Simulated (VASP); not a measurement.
# Fe: single point with r2SCAN

Fe:

```xyz
1
Lattice="1.2930 0.7465 2.1111 -1.2930 0.7465 2.1111 0.0000 -1.4931 2.1111" Properties=species:S:1:pos:R:3 pbc="T T T"
Fe    0.0000    0.0000    0.0000
```

The cell was built by a generator and needn't be a form met in nature.

| Quantity | Value |
| --- | --- |
| Program | VASP 6.6.1 |
| Task | single point |
| Functional | r2SCAN |
| Potentials or basis | VASP PAW PBE potentials, release 64 (Fe) |
| Cutoff | 520 eV |
| k mesh | 9 × 9 × 9 |
| Occupations | gaussian, width 0.1 eV |
| Spin | collinear spin, typed start |
| Starting moments | [2.98] μB |
| Dipole correction | no |
| Further INCAR settings | ALGO = Normal; EDIFF = 1e-06; NBANDS = 14 |

The pressure is -0.3 GPa and the band gap on the k mesh is none (metal or under the smearing width). The net moment is 2.86 μB per cell and the site moments are Fe +2.92 μB. The valence electrons inside the program's atomic spheres are Fe 7.12.

Levels at points of the mesh, in eV from the Fermi level:
Spin up:
```csv
k point,band 1,band 2,band 3,band 4,band 5,band 6,band 7,band 8,band 9,band 10
"(0.00, 0.00, 0.00)",-8.86,-3.48,-3.48,-3.48,-2.60,-2.60,22.29,26.15,26.15,26.17
```
Spin down:
```
           k point  band 1  band 2  band 3  band 4  band 5  band 6
(0.00, 0.00, 0.00)   -9.28    0.12    0.12    0.12    2.09    2.09
```

Wall time 49 s on 1 thread of Intel(R) Xeon(R) 6975P-C (Granite Rapids), with other jobs on the host, peak memory 0.14 GiB.

Caveat: the PAW data sets were made with another functional, which shifts forces and pressure a little.
